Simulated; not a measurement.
**ThRu2 (MgCu2 type): how the settings move a single-point run**

Aim: see which settings change the result for ThRu2 (MgCu2 type), by how much, and at what cost.

Program: an electronic-structure code. Level of theory: reference: DFT PBE, scalar-relativistic, plane waves, PAW. These are calculated values, not measurements.

## Step 1: The starting structure

It takes space group Fd-3m (No. 227, cubic). Conventional cell: a = 7.652 Å, b = 7.652 Å, c = 7.652 Å, α = 90.00°, β = 90.00°, γ = 90.00°. Th (site symmetry -43m) has 12 Ru at 3.17 Å and 4 Th at 3.31 Å as nearest neighbours. Around Ru (site symmetry -3m) lie 6 Ru at 2.71 Å.

Coordinates:

```cif
data_structure
_symmetry_space_group_name_H-M 'P 1'
_symmetry_Int_Tables_number 1
_cell_length_a 5.4108
_cell_length_b 5.4108
_cell_length_c 5.4108
_cell_angle_alpha 60.000
_cell_angle_beta 60.000
_cell_angle_gamma 60.000
_cell_volume 112.01
loop_
_atom_site_label
_atom_site_type_symbol
_atom_site_fract_x
_atom_site_fract_y
_atom_site_fract_z
_atom_site_occupancy
Th1 Th 0.75000 0.75000 0.75000 1
Th2 Th 0.50000 0.50000 0.50000 1
Ru1 Ru 0.12500 0.12500 0.12500 1
Ru2 Ru 0.62500 0.12500 0.12500 1
Ru3 Ru 0.12500 0.62500 0.12500 1
Ru4 Ru 0.12500 0.12500 0.62500 1
```

## Step 2: The reference run

Input file input.yaml:

```yaml
crystal:
  lattice:
    - [0.0, 3.8260012757, 3.8260012757]
    - [3.8260012757, 0.0, 3.8260012757]
    - [3.8260012757, 3.8260012757, 0.0]
  atoms:
    - { symbol: Th, position: [0.75, 0.75, 0.75] }
    - { symbol: Th, position: [0.5, 0.5, 0.5] }
    - { symbol: Ru, position: [0.125, 0.125, 0.125] }
    - { symbol: Ru, position: [0.625, 0.125, 0.125] }
    - { symbol: Ru, position: [0.125, 0.625, 0.125] }
    - { symbol: Ru, position: [0.125, 0.125, 0.625] }
basis:
  ecutwfc: 420
  ecutrho_ratio: 4
kpoints:
  mp_grid: { grid: [6, 6, 6] }
hamiltonian:
  xc: pbe
scf:
  occupations: { method: gaussian, width: 0.05 }
output:
  forces: true
  stress: true
  eigenvalues: true
```

The run is started by

```bash
dft run input.yaml --threads 8 --pin off --max-ram 12288MiB --backend cpu --events-out ev --progress --plain --runs-dir out
```

## Step 3: Changing settings: xc_grid 1, occupations.method tetrahedron, accuracy low, width left to its default

input.yaml: that of step 2 with these lines changed.

```diff
@@ -15,2 +15,3 @@
   ecutrho_ratio: 4
+  xc_grid: 1
 kpoints:
@@ -20,3 +21,3 @@
 scf:
-  occupations: { method: gaussian, width: 0.05 }
+  occupations: { method: tetrahedron }
 output:
@@ -24,2 +25,2 @@
   stress: true
-  eigenvalues: true
+accuracy: low
```

## Step 4: Variant: mp_grid.grid [5, 5, 5], occupations.method methfessel_paxton, occupations.width 0.3

input.yaml: that of step 2 with these lines changed.

```diff
@@ -16,3 +16,3 @@
 kpoints:
-  mp_grid: { grid: [6, 6, 6] }
+  mp_grid: { grid: [5, 5, 5] }
 hamiltonian:
@@ -20,3 +20,3 @@
 scf:
-  occupations: { method: gaussian, width: 0.05 }
+  occupations: { method: methfessel_paxton, width: 0.3 }
 output:
@@ -24,2 +24 @@
   stress: true
-  eigenvalues: true
```

What does the calculation give? Wanted: for each run, ending; energy change; pressure; gap; force.

As calculated:

```tsv
run	ending	energy change	pressure (GPa)	gap (eV)	force (eV/Å)	cycles	time
reference	converged	0	1.0	0.00	0.00	6	1.4 s
1: xc_grid 1, occupations.method tetrahedron, accuracy low, width left to its default	converged	+0.9 meV/atom (σ→0)	1.0	0.00	0.00	7	0.97 s
2: mp_grid.grid [5, 5, 5], occupations.method methfessel_paxton, occupations.width 0.3	converged	+3.4 meV/atom (σ→0)	1.1	0.00	0.00	6	0.72 s
```

Residual by cycle in the longest SCF loop of each run; runs are numbered as in the table. The quantity is the density residual dr2, in eV.

```tsv
cycle	reference	run 1	run 2
1	0.0278	0.0205	0.0197
2	8.5e-4	0.00536	7.4e-4
3	1.8e-4	3.3e-4	1.5e-4
4	3.2e-6	1.0e-4	2.0e-6
5	9.3e-8	1.6e-6	8.8e-8
6	2.2e-8	1.4e-7	4.5e-9
7	-	1.1e-8	-
```

**Reading.** Among the runs that keep the physical model, «mp_grid.grid [5, 5, 5], occupations.method methfessel_paxton, occupations.width 0.3» moves the energy most (+3.4 meV/atom) and «xc_grid 1, occupations.method tetrahedron, accuracy low, width left to its default» least (+0.9 meV/atom).

Cost: 3 timed runs behind this (inputs of 6 atoms) took 0.72 to 1.4 s of wall time each, on 8 threads of Arm Neoverse V2. Of these: PBE single point, 1.4 s. The hosts were shared with other jobs. The program was a development build.
